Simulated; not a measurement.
## CdO (wurtzite) from LDA to hybrids

All numbers come from a plane-wave code. Simulation only: non-magnetic, and no claim that this is the phase found in nature.

CdO (wurtzite), relaxed with r2SCAN. The symmetry is P6_3mc (No. 186, hexagonal); conventional cell a = 3.650 Å, c = 5.635 Å, 16.25 Å³ an atom. Around Cd lie 4 O at 2.19–2.22 Å; around O lie 4 Cd at 2.19–2.22 Å.

Relaxed lattice by functional, symmetry kept:

| functional | k mesh | a (Å) | c (Å) | volume (Å³/atom) |
| --- | --- | --- | --- | --- |
| PBE | 12×12×4 | 3.670 | 5.797 | 16.90 |
| r2SCAN | 12×12×4 | 3.650 | 5.635 | 16.25 |
| PBEsol | 12×12×4 | 3.624 | 5.657 | 16.09 |
| LDA | 12×12×4 | 3.584 | 5.564 | 15.47 |
| HSE06 | 6×6×4 | 3.634 | 5.703 | 16.31 |

Gaps on the r2SCAN cell, each the least over its mesh and the special points:
```
  level   k mesh  gap (eV)    kind  edges  least direct gap (eV)        rough cost
    LDA  12×12×4         0       –      –                      –   21 core-seconds
    PBE  12×12×4         0       –      –                      –   40 core-seconds
PBE+SOC  12×12×4      0.05  direct      Γ                   0.05  2.1 core-minutes
 r2SCAN  12×12×4      0.18  direct      Γ                   0.18   50 core-seconds
  HSE06    6×6×4      1.12  direct      Γ                   1.12    5 core-minutes
```
All runs use a smearing of 0.02 eV.
Wave cutoffs: 420 eV, 500 eV (r2SCAN). Gaps under 0.1 eV (PBE+SOC) can't be told from a closed one: the bands may be in normal order or already inverted, which a gap's size doesn't show.
Costs come from shared machines and give only the order; PBE's includes the band path. The runs had 2 threads of Arm Neoverse N1 (shared host).

HSE06 gives a direct gap of 1.12 eV at Γ. The PBE+SOC gap is direct at Γ: 0.05 eV. (This is within a few times the smearing of 0.02 eV, so the filling near the edges can be smeared.)

The levels disagree on the kind of gap: direct with PBE+SOC, r2SCAN, HSE06; zero gap with LDA, PBE.

Only the levels marked +SOC include spin-orbit coupling.

The meshes of the hybrids are coarse, so their gaps aren't converged to the digits shown.
